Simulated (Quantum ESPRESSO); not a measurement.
# AlN (F-43m): modes at Γ and the response to a field, part 4 of 5

Which modes does AlN (F-43m) have at the zone centre?

Quantum ESPRESSO 7.5; DFT PBE, scalar-relativistic, plane waves, GBRV ultrasoft pseudopotentials.

So far. Step 6 (Zone-centre analysis): The rule moves no optical mode by more than 0.1 cm⁻¹. Step 8 (The LO-TO splitting (1 0 0)): The field moves one mode, from 636 to 869 cm⁻¹; the others stay.

### 10. Linear response at Γ, volume × 0.94

It starts from a fresh copy of the ground state of step 9.

File ph.in:

```
phonons
&INPUTPH
  prefix = 'x'
  outdir = './tmp'
  fildyn = 's.dyn'
  tr2_ph = 1.0d-18
  epsil  = .true.
/
0.000000000000 0.000000000000 0.000000000000
```

Command:

```bash
> OMP_NUM_THREADS=1 mpirun -n 4 ph.x -nk 4 -in ph.in > ph.out
```

What it wrote:

```text
[banners, grids, parts of the stress and lines that vanish by symmetry left out]
[banner, memory and clock lines left out]
Program PHONON v.7.5

     ./tmp/x.save/

     IMPORTANT: XC functional enforced from input :
     Exchange-correlation= PBE
                           (   1   4   3   4   0   0   0)
     Any further DFT definition will be discarded
     Please, verify this is what you really want

     G-vector sticks info

     Reading collected, re-writing distributed wavefunctions in ./tmp/

     Number and degeneracy of irreps per q-point
       N         xq(1)         xq(2)         xq(3)   N irreps
       1   0.000000000   0.000000000   0.000000000       2
        3   3

     Calculation of q =    0.0000000   0.0000000   0.0000000

     phonons

     bravais-lattice index     =            2
     lattice parameter (alat)  =       8.1572  a.u.
     unit-cell volume          =     135.6961 (a.u.)^3
     number of atoms/cell      =            2
     number of atomic types    =            2
     kinetic-energy cut-off    =      55.0000  Ry
     charge density cut-off    =     440.0000  Ry
     convergence threshold     =      1.0E-18
     beta                      =       0.7000
     number of iterations used =            4
     Exchange-correlation= PBE
                           (   1   4   3   4   0   0   0)

     celldm(1)=    8.15723  celldm(2)=    0.00000  celldm(3)=    0.00000
     celldm(4)=    0.00000  celldm(5)=    0.00000  celldm(6)=    0.00000

     crystal axes: (cart. coord. in units of alat)
               a(1) = ( -0.5000  0.0000  0.5000 )
               a(2) = (  0.0000  0.5000  0.5000 )
               a(3) = ( -0.5000  0.5000  0.0000 )

     reciprocal axes: (cart. coord. in units 2 pi/alat)
               b(1) = ( -1.0000 -1.0000  1.0000 )
               b(2) = (  1.0000  1.0000  1.0000 )
               b(3) = ( -1.0000  1.0000 -1.0000 )

     Atoms inside the unit cell:

     Cartesian axes

     site n.  atom      mass           positions (alat units)
        1  Al     26.9815   tau(    1) = (    0.00000    0.00000    0.00000  )
        2  N      14.0070   tau(    2) = (   -0.75000    0.75000    0.75000  )

     Computing dynamical matrix for
                    q = (   0.0000000   0.0000000   0.0000000 )

     25 Sym.Ops. (with q -> -q+G )

     G cutoff =  741.6139  (  21187 G-vectors)     FFT grid: ( 40, 40, 40)
     G cutoff =  370.8070  (   7391 G-vectors)  smooth grid: ( 27, 27, 27)
     number of k points=    29
                       cart. coord. in units 2pi/alat
        k(    1) = (   0.0000000   0.0000000   0.0000000), wk =   0.0039062
        k(    2) = (  -0.1250000   0.1250000  -0.1250000), wk =   0.0312500
        k(    3) = (  -0.2500000   0.2500000  -0.2500000), wk =   0.0312500
        [... further k-points left out ...]

     PseudoPot. # 1 for Al read from file:
     ./pseudo/Al.upf
     Pseudo is Ultrasoft + core correction, Zval =  3.0
     Using radial grid of  893 points,  3 beta functions with:
                l(1) =   0
                l(2) =   1
                l(3) =   2
     Q(r) pseudized with  8 coefficients,  rinner =    0.900   0.900   0.900
                                                       0.900   0.900

     PseudoPot. # 2 for N  read from file:
     ./pseudo/N.upf
     Pseudo is Ultrasoft + core correction, Zval =  5.0
     Using radial grid of  729 points,  4 beta functions with:
                l(1) =   0
                l(2) =   0
                l(3) =   1
                l(4) =   1
     Q(r) pseudized with  8 coefficients,  rinner =    0.900   0.900   0.900

     Mode symmetry, T_d (-43m)  point group:

     Electric field:
     Dielectric constant
     Born effective charges as d Force / d E

     Atomic displacements:
     There are    2 irreducible representations

     Representation     1      3 modes -  To be done

     Representation     2      3 modes -  To be done

     Alpha used in Ewald sum =   2.8000

     Electric Fields Calculation

      iter #   1   av.it.:   5.2
      thresh= 1.000E-02 alpha_mix =  0.700 |ddv_scf|^2 =  1.675E-08

      iter #   2   av.it.:   9.7
      thresh= 1.294E-05 alpha_mix =  0.700 |ddv_scf|^2 =  5.017E-10

      iter #   3   av.it.:   9.5
      thresh= 2.240E-06 alpha_mix =  0.700 |ddv_scf|^2 =  4.665E-11

      iter #   4   av.it.:   9.3
      thresh= 6.830E-07 alpha_mix =  0.700 |ddv_scf|^2 =  3.350E-13

      iter #   5   av.it.:   9.6
      thresh= 5.788E-08 alpha_mix =  0.700 |ddv_scf|^2 =  4.140E-16

      iter #   6   av.it.:   9.3
      thresh= 2.035E-09 alpha_mix =  0.700 |ddv_scf|^2 =  8.089E-18

      iter #   7   av.it.:   9.0
      thresh= 2.844E-10 alpha_mix =  0.700 |ddv_scf|^2 =  1.511E-19

     End of electric fields calculation

          Dielectric constant in cartesian axis

          (       4.535778664      -0.000000000       0.000000000 )
          (      -0.000000000       4.535778664       0.000000000 )
          (       0.000000000       0.000000000       4.535778664 )

          Effective charges (d Force / dE) in cartesian axis without acoustic sum rule applied (asr)

           atom    1  Al    Mean Z*:        2.54610
      Ex  (        2.54610       -0.00000        0.00000 )
      Ey  (       -0.00000        2.54610        0.00000 )
      Ez  (       -0.00000       -0.00000        2.54610 )
           atom    2  N     Mean Z*:       -2.55051
      Ex  (       -2.55051       -0.00000       -0.00000 )
      Ey  (        0.00000       -2.55051        0.00000 )
      Ez  (       -0.00000        0.00000       -2.55051 )

          Effective charges Sum: Mean:       -0.00440
             -0.00440       -0.00000       -0.00000
             -0.00000       -0.00440        0.00000
             -0.00000        0.00000       -0.00440

          Effective charges (d Force / dE) in cartesian axis with asr applied:
           atom    1  Al    Mean Z*:        2.54831
      E*x (        2.54831        0.00000        0.00000 )
      E*y (       -0.00000        2.54831       -0.00000 )
      E*z (        0.00000       -0.00000        2.54831 )
           atom    2  N     Mean Z*:       -2.54831
      E*x (       -2.54831       -0.00000       -0.00000 )
      E*y (        0.00000       -2.54831        0.00000 )
      E*z (       -0.00000        0.00000       -2.54831 )

     Representation #   1 modes #   1   2   3

     Self-consistent Calculation

      iter #   1   av.it.:   5.9
      thresh= 1.000E-02 alpha_mix =  0.700 |ddv_scf|^2 =  4.147E-07

      iter #   2   av.it.:  10.0
      thresh= 6.440E-05 alpha_mix =  0.700 |ddv_scf|^2 =  2.639E-09

      iter #   3   av.it.:   9.9
      thresh= 5.137E-06 alpha_mix =  0.700 |ddv_scf|^2 =  1.879E-11

      iter #   4   av.it.:   9.9
      thresh= 4.335E-07 alpha_mix =  0.700 |ddv_scf|^2 =  8.080E-14

      iter #   5   av.it.:   9.6
      thresh= 2.843E-08 alpha_mix =  0.700 |ddv_scf|^2 =  8.919E-16

      iter #   6   av.it.:   9.6
      thresh= 2.986E-09 alpha_mix =  0.700 |ddv_scf|^2 =  3.307E-17

      iter #   7   av.it.:   9.2
      thresh= 5.751E-10 alpha_mix =  0.700 |ddv_scf|^2 =  2.276E-19

     End of self-consistent calculation

     Convergence has been achieved

     Representation #   2 modes #   4   5   6

     Self-consistent Calculation

      iter #   1   av.it.:   4.6
      thresh= 1.000E-02 alpha_mix =  0.700 |ddv_scf|^2 =  2.600E-08

      iter #   2   av.it.:   9.3
      thresh= 1.613E-05 alpha_mix =  0.700 |ddv_scf|^2 =  2.095E-09

      iter #   3   av.it.:   9.2
      thresh= 4.577E-06 alpha_mix =  0.700 |ddv_scf|^2 =  2.393E-12

      iter #   4   av.it.:   9.6
      thresh= 1.547E-07 alpha_mix =  0.700 |ddv_scf|^2 =  1.617E-13

      iter #   5   av.it.:   9.8
      thresh= 4.021E-08 alpha_mix =  0.700 |ddv_scf|^2 =  4.481E-16

      iter #   6   av.it.:   9.8
      thresh= 2.117E-09 alpha_mix =  0.700 |ddv_scf|^2 =  8.260E-18

      iter #   7   av.it.:  10.1
      thresh= 2.874E-10 alpha_mix =  0.700 |ddv_scf|^2 =  2.183E-19

     End of self-consistent calculation

     Convergence has been achieved

     Number of q in the star =    1
     List of q in the star:
          1   0.000000000   0.000000000   0.000000000

          Dielectric constant in cartesian axis

          (       4.535778664      -0.000000000       0.000000000 )
          (      -0.000000000       4.535778664       0.000000000 )
          (       0.000000000       0.000000000       4.535778664 )

          Effective charges (d Force / dE) in cartesian axis without acoustic sum rule applied (asr)

           atom    1  Al    Mean Z*:        2.54610
      Ex  (        2.54610       -0.00000        0.00000 )
      Ey  (       -0.00000        2.54610        0.00000 )
      Ez  (       -0.00000       -0.00000        2.54610 )
           atom    2  N     Mean Z*:       -2.55051
      Ex  (       -2.55051       -0.00000       -0.00000 )
      Ey  (        0.00000       -2.55051        0.00000 )
      Ez  (       -0.00000        0.00000       -2.55051 )

          Effective charges Sum: Mean:       -0.00440
             -0.00440       -0.00000       -0.00000
             -0.00000       -0.00440        0.00000
             -0.00000        0.00000       -0.00440

          Effective charges (d Force / dE) in cartesian axis with asr applied:
           atom    1  Al    Mean Z*:        2.54831
      E*x (        2.54831        0.00000        0.00000 )
      E*y (       -0.00000        2.54831       -0.00000 )
      E*z (        0.00000       -0.00000        2.54831 )
           atom    2  N     Mean Z*:       -2.54831
      E*x (       -2.54831       -0.00000       -0.00000 )
      E*y (        0.00000       -2.54831        0.00000 )
      E*z (       -0.00000        0.00000       -2.54831 )

     Diagonalizing the dynamical matrix

     q = (    0.000000000   0.000000000   0.000000000 )

 **************************************************************************
     freq (    1) =       0.197986 [THz] =       6.604090 [cm-1]
     freq (    2) =       0.197986 [THz] =       6.604090 [cm-1]
     freq (    3) =       0.197986 [THz] =       6.604090 [cm-1]
     freq (    4) =      20.831895 [THz] =     694.877221 [cm-1]
     freq (    5) =      20.831895 [THz] =     694.877221 [cm-1]
     freq (    6) =      20.831895 [THz] =     694.877221 [cm-1]
 **************************************************************************

     Mode symmetry, T_d (-43m)  point group:

     freq (   1-   3) =          6.6  [cm-1]   --> T_2  G_15 P_4   I+R
     freq (   4-   6) =        694.9  [cm-1]   --> T_2  G_15 P_4   I+R
```

Run time: 15 s. Hardware: 4 MPI ranks of Arm Neoverse V2, shared host.

This step gave:

```
miss of the charge sum rule                                       : 0.004410 e
largest acoustic frequency at the zone centre before the sum rule : 6.6 cm⁻¹
highest optical zone-centre mode (no LO-TO term)                  : 694.9 cm⁻¹
lowest optical zone-centre mode                                   : 694.9 cm⁻¹
mean high-frequency dielectric constant                           : 4.536
largest Born charge in size (third of the trace)                  : 2.550 e
```

Born charge (rows field, columns displacement), before the sum rule (e), principal values of the symmetric part by kind of site:

| atom | atoms with these values | low | middle | high | mean |
| --- | --- | --- | --- | --- | --- |
| Al1 | 1 | 2.55 | 2.55 | 2.55 | 2.55 |
| N2 | 1 | -2.55 | -2.55 | -2.55 | -2.55 |

In full for Al1:

```
2.55 0.00 0.00
0.00 2.55 0.00
0.00 0.00 2.55
```

High-frequency dielectric tensor:

```
4.54 0.00 0.00
0.00 4.54 0.00
0.00 0.00 4.54
```

The highest optical mode without the LO-TO term lies at 694.9 cm⁻¹.

### 11. Ground state, volume × 0.97

File scf.in:

```
&CONTROL
  calculation = 'scf'
  prefix      = 'x'
  outdir      = './tmp'
  pseudo_dir  = './pseudo'
  tprnfor     = .true.
  tstress     = .true.
/
&SYSTEM
  ibrav       = 2
  celldm(1)   = 8.24309746
  nat         = 2
  ntyp        = 2
  ecutwfc     = 55.0
  ecutrho     = 440.0
  occupations = 'fixed'
  nbnd        = 6
/
&ELECTRONS
  conv_thr         = 1.0d-12
  mixing_beta      = 0.7
  electron_maxstep = 100
/
ATOMIC_SPECIES
 Al     26.9815  Al.upf
 N      14.0070  N.upf
ATOMIC_POSITIONS crystal
 Al     0.000000000   0.000000000   0.000000000
 N      0.750000000   0.750000000   0.750000000
K_POINTS automatic
 8 8 8 0 0 0
```

Command:

```bash
> OMP_NUM_THREADS=1 mpirun -n 4 pw.x -nk 4 -in scf.in > scf.out
```

What it wrote:

```text
[banners, grids, parts of the stress and lines that vanish by symmetry left out]
[banner, memory and clock lines left out]
Program PWSCF v.7.5

[...]
kinetic-energy cutoff     =      55.0000  Ry
     charge density cutoff     =     440.0000  Ry
     scf convergence threshold =      1.0E-12
[...]
Exchange-correlation= SLA  PW   PBE  PBE
                           (   1   4   3   4   0   0   0)
[...]
24 Sym. Ops. (no inversion) found
[...]
number of k points=    29
[...]
End of self-consistent calculation
[...]
highest occupied, lowest unoccupied level (ev):     7.0061   10.3201
!    total energy              =     -27.04713387 Ry
[...]
convergence has been achieved in  16 iterations
[...]
atom    1 type  1   force =    -0.00000000    0.00000000   -0.00000000
     atom    2 type  2   force =     0.00000000    0.00000000    0.00000000
     Total force =     0.000000     Total SCF correction =     0.000000
[...]
total   stress  (Ry/bohr**3)                   (kbar)     P=       61.26
[...]
XML data file, charge density, pseudopotentials, collected wavefunctions
```

The job ended after 2.5 s (4 MPI ranks; 9.5 s of CPU time).

Read from the output:

```
volume per atom   : 10.37 Å³
pressure          : 6.126 GPa
gap on the k-mesh : 3.314 eV
```

### 12. Linear response at Γ, volume × 0.97

It starts from a fresh copy of the ground state of step 11.

ph.in is that of step 10.

Command:

```bash
> OMP_NUM_THREADS=1 mpirun -n 4 ph.x -nk 4 -in ph.in > ph.out
```

What it wrote:

```text
[banners, grids, parts of the stress and lines that vanish by symmetry left out]
[banner, memory and clock lines left out]
Program PHONON v.7.5

[...]
Exchange-correlation= PBE
                           (   1   4   3   4   0   0   0)
[...]
kinetic-energy cut-off    =      55.0000  Ry
     charge density cut-off    =     440.0000  Ry
     convergence threshold     =      1.0E-18
[...]
Exchange-correlation= PBE
                           (   1   4   3   4   0   0   0)
[...]
q = (   0.0000000   0.0000000   0.0000000 )
     25 Sym.Ops. (with q -> -q+G )
     G cutoff =  757.3102  (  22075 G-vectors)     FFT grid: ( 40, 40, 40)
     G cutoff =  378.6551  (   7727 G-vectors)  smooth grid: ( 27, 27, 27)
     number of k points=    29
[...]
Mode symmetry, T_d (-43m)  point group:
[...]
Dielectric constant
[...]
End of electric fields calculation
          Dielectric constant in cartesian axis
[...]
Ey  (       -0.00000        2.54972        0.00000 )
      Ez  (        0.00000       -0.00000        2.54972 )
           atom    2  N     Mean Z*:       -2.55425
      Ex  (       -2.55425        0.00000        0.00000 )
      Ey  (        0.00000       -2.55425        0.00000 )
      Ez  (        0.00000        0.00000       -2.55425 )
          Effective charges Sum: Mean:       -0.00454
[...]
Effective charges (d Force / dE) in cartesian axis with asr applied:
           atom    1  Al    Mean Z*:        2.55198
[...]
atom    2  N     Mean Z*:       -2.55198
[...]
q = (    0.000000000   0.000000000   0.000000000 )
[...]
freq (    1) =       0.085263 [THz] =       2.844076 [cm-1]
     freq (    2) =       0.085263 [THz] =       2.844076 [cm-1]
     freq (    3) =       0.085263 [THz] =       2.844076 [cm-1]
     freq (    4) =      19.919040 [THz] =     664.427648 [cm-1]
     freq (    5) =      19.919040 [THz] =     664.427648 [cm-1]
     freq (    6) =      19.919040 [THz] =     664.427648 [cm-1]
[...]
Mode symmetry, T_d (-43m)  point group:
     freq (   1-   3) =          2.8  [cm-1]   --> T_2  G_15 P_4   I+R
     freq (   4-   6) =        664.4  [cm-1]   --> T_2  G_15 P_4   I+R
```

Wall time 15 s (4 MPI ranks); 59 s of CPU time.

This step gave:

```
miss of the charge sum rule                                       : 0.004530 e
largest acoustic frequency at the zone centre before the sum rule : 2.84 cm⁻¹
highest optical zone-centre mode (no LO-TO term)                  : 664.4 cm⁻¹
lowest optical zone-centre mode                                   : 664.4 cm⁻¹
mean high-frequency dielectric constant                           : 4.590
largest Born charge in size (third of the trace)                  : 2.554 e
```

Born charge (rows field, columns displacement), before the sum rule (e), principal values of the symmetric part by kind of site:

| atom | atoms with these values | low | middle | high | mean |
| --- | --- | --- | --- | --- | --- |
| Al1 | 1 | 2.55 | 2.55 | 2.55 | 2.55 |
| N2 | 1 | -2.55 | -2.55 | -2.55 | -2.55 |

In full for Al1:

```
2.55 0.00 0.00
0.00 2.55 0.00
0.00 0.00 2.55
```

The highest optical mode without the LO-TO term lies at 664.4 cm⁻¹, -30.5 from the run before.

### 13. Self-consistent run for the response, volume × 1.03

Changes to scf.in since step 11:

```diff
@@ -10,3 +10,3 @@
   ibrav       = 2
-  celldm(1)   = 8.24309746
+  celldm(1)   = 8.40966956
   nat         = 2
```

Command:

```bash
> OMP_NUM_THREADS=1 mpirun -n 4 pw.x -nk 4 -in scf.in > scf.out
```

What it wrote:

```text
[banners, grids, parts of the stress and lines that vanish by symmetry left out]
[banner, memory and clock lines left out]
Program PWSCF v.7.5

[...]
kinetic-energy cutoff     =      55.0000  Ry
     charge density cutoff     =     440.0000  Ry
     scf convergence threshold =      1.0E-12
[...]
Exchange-correlation= SLA  PW   PBE  PBE
                           (   1   4   3   4   0   0   0)
[...]
24 Sym. Ops. (no inversion) found
[...]
number of k points=    29
[...]
End of self-consistent calculation
[...]
highest occupied, lowest unoccupied level (ev):     6.3929    9.6750
!    total energy              =     -27.04722748 Ry
[...]
convergence has been achieved in  17 iterations
[...]
atom    1 type  1   force =     0.00000000    0.00000000    0.00000000
     atom    2 type  2   force =    -0.00000000    0.00000000    0.00000000
     Total force =     0.000000     Total SCF correction =     0.000000
[...]
total   stress  (Ry/bohr**3)                   (kbar)     P=      -54.76
[...]
XML data file, charge density, pseudopotentials, collected wavefunctions
```

Elapsed: 2.7 s, on 4 MPI ranks; 10 s of CPU time.

This step gave:

```
volume per atom   : 11.02 Å³
pressure          : -5.476 GPa
gap on the k-mesh : 3.282 eV
```

### 14. Zone-centre response, volume × 1.03

It starts from a fresh copy of the ground state of step 13.

ph.in is that of step 12.

Command:

```bash
> OMP_NUM_THREADS=1 mpirun -n 4 ph.x -nk 4 -in ph.in > ph.out
```

What it wrote:

```text
[banners, grids, parts of the stress and lines that vanish by symmetry left out]
[banner, memory and clock lines left out]
Program PHONON v.7.5

[...]
Exchange-correlation= PBE
                           (   1   4   3   4   0   0   0)
[...]
kinetic-energy cut-off    =      55.0000  Ry
     charge density cut-off    =     440.0000  Ry
     convergence threshold     =      1.0E-18
[...]
Exchange-correlation= PBE
                           (   1   4   3   4   0   0   0)
[...]
q = (   0.0000000   0.0000000   0.0000000 )
     25 Sym.Ops. (with q -> -q+G )
     G cutoff =  788.2261  (  23289 G-vectors)     FFT grid: ( 40, 40, 40)
     G cutoff =  394.1130  (   8099 G-vectors)  smooth grid: ( 30, 30, 30)
     number of k points=    29
[...]
Mode symmetry, T_d (-43m)  point group:
[...]
Dielectric constant
[...]
End of electric fields calculation
          Dielectric constant in cartesian axis
[...]
Ey  (       -0.00000        2.55692        0.00000 )
      Ez  (       -0.00000        0.00000        2.55692 )
           atom    2  N     Mean Z*:       -2.56189
      Ex  (       -2.56189       -0.00000        0.00000 )
      Ey  (       -0.00000       -2.56189       -0.00000 )
      Ez  (        0.00000        0.00000       -2.56189 )
          Effective charges Sum: Mean:       -0.00496
[...]
Effective charges (d Force / dE) in cartesian axis with asr applied:
           atom    1  Al    Mean Z*:        2.55940
[...]
atom    2  N     Mean Z*:       -2.55940
[...]
q = (    0.000000000   0.000000000   0.000000000 )
[...]
freq (    1) =      -0.238988 [THz] =      -7.971776 [cm-1]
     freq (    2) =      -0.238988 [THz] =      -7.971776 [cm-1]
     freq (    3) =      -0.238988 [THz] =      -7.971776 [cm-1]
     freq (    4) =      18.238637 [THz] =     608.375446 [cm-1]
     freq (    5) =      18.238637 [THz] =     608.375446 [cm-1]
     freq (    6) =      18.238637 [THz] =     608.375446 [cm-1]
[...]
Mode symmetry, T_d (-43m)  point group:
     freq (   1-   3) =         -8.0  [cm-1]   --> T_2  G_15 P_4   I+R
     freq (   4-   6) =        608.4  [cm-1]   --> T_2  G_15 P_4   I+R
```

Elapsed: 16 s, on 4 MPI ranks.

Read from the output:

- miss of the charge sum rule: 0.004970 e
- largest acoustic frequency at the zone centre before the sum rule: -7.97 cm⁻¹
- highest optical zone-centre mode (no LO-TO term): 608.4 cm⁻¹
- lowest optical zone-centre mode: 608.4 cm⁻¹
- mean high-frequency dielectric constant: 4.714
- largest Born charge in size (third of the trace): 2.562 e

Born charge (rows field, columns displacement), before the sum rule (e), principal values of the symmetric part by kind of site:

| atom | atoms with these values | low | middle | high | mean |
| --- | --- | --- | --- | --- | --- |
| Al1 | 1 | 2.56 | 2.56 | 2.56 | 2.56 |
| N2 | 1 | -2.56 | -2.56 | -2.56 | -2.56 |

In full for N2:

```
-2.56  0.00  0.00
 0.00 -2.56  0.00
 0.00  0.00 -2.56
```

The highest optical mode without the LO-TO term lies at 608.4 cm⁻¹, -56.0 from the run before.

(Continued in part 5 of 5.)

[Host names and launcher messages were left out of these logs when they were recorded.]

[Logs are printed without paths, hosts, clocks, repeated set-up lines and the standing remarks that a program may print on its own settings, such as how far it seeks lower states.]

[Hosts, paths, dates, database ids (printed as entryN), source tags and the programs' standing remarks are cut or masked in the printed files.]
